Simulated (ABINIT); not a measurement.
# GaF (P4/mmm) in ABINIT: notebook, part 2 of 2

ABINIT 10.8.3 (patched build). Earlier steps stand in the parts before.

## (4) Single point, LDA

Input file run.abi:

```
pp_dirpath "./"
pseudos "Ga.LDA_PW-JTH.xml, F.LDA_PW-JTH.xml"

acell 3.16723013 3.16723013 3.16026351 Angstrom
rprim
     1.0000000000     0.0000000000     0.0000000000
     0.0000000000     1.0000000000     0.0000000000
     0.0000000000     0.0000000000     1.0000000000
ntypat 2
znucl 31 9
natom 2
typat 1 2
xred
     0.0000000000     0.0000000000     0.0000000000
     0.5000000000     0.5000000000     0.5000000000
chkprim 0
chksymtnons 0
tolsym 1.0e-6

ecut 23.0
pawecutdg 45.0

kptopt 1
ngkpt 9 9 7
nshiftk 1
shiftk 0.0 0.0 0.0

ixc 7

nband 14
occopt 3
tsmear 0.00183747

nstep 100
tolvrs 1.0e-9

iomode 3
prtwf 0
prtden 0
prteig 0
prtebands 0
enunit 2
```

Potentials or basis: JTH PAW LDA v2.0.

Launch:

```sh
$ abinit run.abi > log 2>&1
```

run.abo:

```text
.Version 10.8.3 of ABINIT
 Symmetries : space group P4/m m m (#123); Bravais tP (primitive tetrag.)
================================================================================
 Values of the parameters that define the memory need of the present run
     intxc =       0    ionmov =       0      iscf =      17    lmnmax =      18
     lnmax =       6     mgfft =      27  mpssoang =       3    mqgrid =    3001
     natom =       2  nloc_mem =       2    nspden =       1   nspinor =       1
    nsppol =       1      nsym =      16    n1xccc =       1    ntypat =       2
    occopt =       3   xclevel =       1
       mpw =        1141          nfft =       19683          nkpt =          60
 PAW method is used; the additional fine FFT grid is defined by:
   mgfftf=        40    nfftf =     64000
================================================================================
================================================================================

--------------------------------------------------------------------------------
------------- Echo of variables that govern the present computation ------------
--------------------------------------------------------------------------------
 -outvars: echo values of preprocessed input variables --------
            acell      5.9851975234E+00  5.9851975234E+00  5.9720325196E+00 Bohr
              amu      6.97230000E+01  1.89984032E+01
          chkprim           0
      chksymtnons           0
             ecut      2.30000000E+01 Hartree
           enunit           2
                       outvar_i_n : Printing only first  50 k-points.
              ixc           7
                       outvar_i_n : Printing only first  50 k-points.
         kptrlatt        9    0    0      0    9    0      0    0    7
          kptrlen      4.18042276E+01
            natom           2
            nband          14
            ngfft          27      27      27
          ngfftdg          40      40      40
             nkpt          60
            nstep         100
             nsym          16
           ntypat           2
                       prtocc : prtvol=0, do not print more k-points.
           occopt           3
        pawecutdg      4.50000000E+01 Hartree
           prtden           0
        prtebands           0
           prteig           0
            prtwf           0
          spgroup         123
           tolsym      1.00000000E-06
           tolvrs      1.00000000E-09
           tsmear      1.83747000E-03 Hartree
            typat      1  2
           useylm           1
                       outvars : Printing only first  50 k-points.
           xangst      0.0000000000E+00  0.0000000000E+00  0.0000000000E+00
                       1.5836150650E+00  1.5836150650E+00  1.5801317550E+00
            xcart      0.0000000000E+00  0.0000000000E+00  0.0000000000E+00
                       2.9925987617E+00  2.9925987617E+00  2.9860162598E+00
             xred      0.0000000000E+00  0.0000000000E+00  0.0000000000E+00
                       5.0000000000E-01  5.0000000000E-01  5.0000000000E-01
            znucl       31.00000    9.00000

================================================================================

 chkinp: Checking input parameters for consistency.

================================================================================
== DATASET  1 ==================================================================

--- !DatasetInfo
iteration_state: {dtset: 1, }
dimensions: {natom: 2, nkpt: 60, mband: 14, nsppol: 1, nspinor: 1, nspden: 1, mpw: 1141, }
cutoff_energies: {ecut:  23.0, pawecutdg:  45.0, }
electrons: {nelect:   2.00000000E+01, charge:   0.00000000E+00, occopt:   3.00000000E+00, tsmear:   1.83747000E-03, }
meta: {optdriver: 0, ionmov: 0, optcell: 0, iscf: 17, paral_kgb: 0, }
...

 Exchange-correlation functional for the present dataset will be:
[... 98 lines left out ...]
- [ -0.00000000E+00,  -0.00000000E+00,  -0.00000000E+00, ]
force_length_stats: {min:   0.00000000E+00, max:   0.00000000E+00, mean:   0.00000000E+00, }
...

 Integrated electronic density in atomic spheres:
 ------------------------------------------------
 Atom  Sphere_radius  Integrated_density
    1        2.10359         10.90553344
    2        1.40289          5.56058346

================================================================================

 ----iterations are completed or convergence reached----

 Mean square residual over all n,k,spin=   12.003E-09; max=  64.752E-07
 reduced coordinates (array xred) for    2 atoms
       0.000000000000      0.000000000000      0.000000000000
       0.500000000000      0.500000000000      0.500000000000
 rms dE/dt=  0.0000E+00; max dE/dt=  0.0000E+00; dE/dt below (all hartree)
    1       0.000000000000      0.000000000000      0.000000000000
    2       0.000000000000      0.000000000000      0.000000000000

 cartesian coordinates (angstrom) at end:
    1      0.00000000000000     0.00000000000000     0.00000000000000
    2      1.58361506500000     1.58361506500000     1.58013175500000

 cartesian forces (hartree/bohr) at end:
    1     -0.00000000000000    -0.00000000000000    -0.00000000000000
    2     -0.00000000000000    -0.00000000000000    -0.00000000000000
 frms,max,avg= 0.0000000E+00 0.0000000E+00   0.000E+00  0.000E+00  0.000E+00 h/b

 cartesian forces (eV/Angstrom) at end:
    1     -0.00000000000000    -0.00000000000000    -0.00000000000000
    2     -0.00000000000000    -0.00000000000000    -0.00000000000000
 frms,max,avg= 0.0000000E+00 0.0000000E+00   0.000E+00  0.000E+00  0.000E+00 e/A
 length scales=  5.985197523423  5.985197523423  5.972032519600 bohr
              =  3.167230130000  3.167230130000  3.160263510000 angstroms
 Fermi (or HOMO) energy (hartree) =   0.09148   Average Vxc (hartree)=  -0.36044
 Eigenvalues (hartree) for nkpt=  60  k points:
 kpt#   1, nband= 14, wtk=  0.00176, kpt=  0.0000  0.0000  0.0000 (reduced coord)
  -0.71235   -0.43518   -0.43514   -0.42899   -0.42897   -0.42897   -0.13393   -0.03637
  -0.03637   -0.03594    0.39290    0.39290    0.39453    0.44613
      occupation numbers for kpt#   1
   2.00000    2.00000    2.00000    2.00000    2.00000    2.00000    2.00000    2.00000
   2.00000    2.00000    0.00000    0.00000    0.00000    0.00000
 prteigrs : prtvol=0 or 1, do not print more k-points.

 Fermi (or HOMO) energy (eV) =   2.48938   Average Vxc (eV)=  -9.80805
 Eigenvalues (   eV  ) for nkpt=  60  k points:
 kpt#   1, nband= 14, wtk=  0.00176, kpt=  0.0000  0.0000  0.0000 (reduced coord)
 -19.38397  -11.84186  -11.84079  -11.67336  -11.67280  -11.67280   -3.64442   -0.98978
  -0.98978   -0.97785   10.69138   10.69138   10.73568   12.13988
 prteigrs : prtvol=0 or 1, do not print more k-points.

--- !EnergyTerms
iteration_state     : {dtset: 1, }
comment             : Components of total free energy in Hartree
kinetic             :  1.42693305874025E+01
hartree             :  2.89366143070545E+01
xc                  : -4.84719727909278E+00
Ewald energy        : -6.39113670005787E+01
psp_core            :  2.60105596592890E+00
local_psp           : -8.16094470949100E+01
PAW spherical_terms :  8.82473774670285E-01
internal            : -1.03678536739525E+02
'-kT*entropy'       : -1.58421231600774E-09
total_energy        : -1.03678536741109E+02
total_energy_eV     : -2.82123670868046E+03
...

--- !EnergyTermsDC
iteration_state     : {dtset: 1, }
comment             : '"Double-counting" decomposition of free energy'
band_energy         : -6.09833654752812E+00
Ewald energy        : -6.39113670005787E+01
psp_core            :  2.60105596592890E+00
xc_dc               : -2.74972752169108E+01
PAW spherical_terms : -8.77261858975060E+00
internal            : -1.03678541388839E+02
'-kT*entropy'       : -1.58421231600774E-09
total_energy_dc     : -1.03678541390424E+02
total_energy_dc_eV  : -2.82123683519474E+03
...

--- !EnergyTermsWithPAWCore
iteration_state     : {dtset: 1, }
comment             : 'Components of total free energy, including PAW core contributions'
Total energy        : -2.04061924342607E+03
Total energy DC     : -2.04061924807539E+03
Total energy (eV)   : -5.55280784138484E+04
Total energy DC (eV): -5.55280785403627E+04
...

 Cartesian components of stress tensor (hartree/bohr^3)
  sigma(1 1)=  2.23572547E-04  sigma(3 2)=  0.00000000E+00
  sigma(2 2)=  2.23572547E-04  sigma(3 1)=  0.00000000E+00
  sigma(3 3)=  2.22780207E-04  sigma(2 1)=  0.00000000E+00

-Cartesian components of stress tensor (GPa)         [Pressure= -6.5700E+00 GPa]
- sigma(1 1)=  6.57773143E+00  sigma(3 2)=  0.00000000E+00
- sigma(2 2)=  6.57773143E+00  sigma(3 1)=  0.00000000E+00
- sigma(3 3)=  6.55441998E+00  sigma(2 1)=  0.00000000E+00

== END DATASET(S) ==============================================================
================================================================================

 -outvars: echo values of variables after computation  --------
            acell      5.9851975234E+00  5.9851975234E+00  5.9720325196E+00 Bohr
           etotal     -1.0367854139E+02
            fcart     -0.0000000000E+00 -0.0000000000E+00 -0.0000000000E+00
                      -0.0000000000E+00 -0.0000000000E+00 -0.0000000000E+00
           strten      2.2357254713E-04  2.2357254713E-04  2.2278020713E-04
                       0.0000000000E+00  0.0000000000E+00  0.0000000000E+00
           xangst      0.0000000000E+00  0.0000000000E+00  0.0000000000E+00
                       1.5836150650E+00  1.5836150650E+00  1.5801317550E+00
             xred      0.0000000000E+00  0.0000000000E+00  0.0000000000E+00
                       5.0000000000E-01  5.0000000000E-01  5.0000000000E-01
 Calculation completed.
```

Hardware: 1 thread of Arm Neoverse V2, shared host.

Results:

* Free energy: -2821.2368 eV
* Pressure: -6.6 GPa
* Band gap on the k mesh: 1.34 eV, indirect (least direct gap 1.78 eV)
* Valence electrons inside the program's atomic spheres: Ga 10.91; F 5.56

Caveat: an odd mesh through Γ misses points on the zone boundary, where band edges often lie.

## (5) The runs side by side

| task | level | potentials or basis | cell | cell freedom (optcell) | cutoff smearing ecutsm (Ha) | optimiser (ionmov) | force stop (Ha/bohr) | gap on the mesh (eV) | pressure (GPa) |
| --- | --- | --- | --- | --- | --- | --- | --- | --- | --- |
| relaxation of cell and atoms | PBE | JTH PAW PBE v2.0 | relaxed | 2 | 0.5 | 2 | 0.0001 | 1.32 | 0.0 |
| single point | PBE | JTH PAW PBE v2.0 | cell taken from the last step of an earlier PBE relaxation by this program, which needn't have reached its minimum | - | - | - | - | 1.32 | -0.2 |
| single point | LDA | JTH PAW LDA v2.0 | cell taken from the last step of an earlier PBE relaxation by this program, which needn't have reached its minimum | - | - | - | - | 1.34 | -6.6 |

Alike in all rows: no spin polarisation; k mesh 9 × 9 × 7; cutoff (eV) 626; smearing fermi-dirac 0.05 eV.

Caveats: an odd mesh through Γ misses points on the zone boundary, where band edges often lie.

Absolute energies hang on the potentials; compare differences alone.
